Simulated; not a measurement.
## Calculated 67Zn NMR of the central transition for ZnH₂SO₅

Cell: a COD entry, its atoms then relaxed with PBE in this cell.

Space group C2/c (No. 15); a = 6.9250, b = 7.5910, c = 7.5030 Å, β = 116.25°.

| site | Wyckoff | site symmetry | x | y | z |
| --- | --- | --- | --- | --- | --- |
| Zn | 4c | -1 | 0.2500 | 0.2500 | 0.0000 |
| H | 8f | 1 | 0.0882 | 0.0364 | 0.7056 |
| S | 4e | 2 | 0.5000 | 0.0942 | 0.7500 |
| O9 | 8f | 1 | 0.5129 | 0.2050 | 0.5932 |
| O13 | 8f | 1 | 0.6971 | 0.9790 | 0.8376 |
| O17 | 4e | 2 | 0.5000 | 0.6124 | 0.7500 |

One atom of each set is listed; the run and its k-mesh use a cell of 18 atoms with edges of 5.14, 5.14, 7.50 Å.

Level of theory: DFT, LDA, plane waves and PAW, scalar-relativistic, 420 eV cutoff, Γ-centred 5×5×4 k-points, Fermi–Dirac smearing 0.02 eV.

67Zn has I = 5/2 and Q = 122.0 mb (Pyykkö 2018); at 16.4 T its Larmor frequency is ν₀ = 43.8 MHz. Only the quadrupole interaction is simulated: positions count from each site's isotropic chemical shift, and J coupling is left out, as are shift anisotropy and dipolar coupling, which fast spinning averages.

Task: What does the 67Zn spectrum (fast magic-angle spinning) show for each site?

Result: 

| site | first shell | C_Q (MHz) | η | P_Q (MHz) | δ_QIS (ppm) | breadth (kHz) |
| --- | --- | --- | --- | --- | --- | --- |
| Zn | 6 O at 2.06–2.18 Å | 6.05 | 1.00 | 6.99 | -153 | 14.6 |

δ_QIS = −(ν_Q²/30ν₀²)[I(I+1) − 3/4](1 + η²/3) × 10⁶ ppm with ν_Q = 3|C_Q|/[2I(2I−1)]; it falls as 1/B₀² in ppm, and the breadth as 1/B₀ in kHz.

The broadest static pattern spans 50 kHz. The table holds for spinning faster than that; slower spinning leaves sidebands.

At this cell the LDA pressure is -6 GPa, so with LDA the cell would shrink if it were relaxed. The largest force is 0.5 eV/Å, so the atoms aren't at the calculated equilibrium and relaxing them would move these values. The entry's hydrogen positions were far off; the other atoms hardly move on relaxation.

Run time: the run behind this (18 atoms in its input) took 43 s of wall time on one thread of Arm Neoverse V1. Launch command: `dft run input.yaml --threads 1 --pin off --max-ram 3072MiB --backend cpu --events-out ev --progress --plain --runs-dir out`. The host was shared, and the program was a development build.
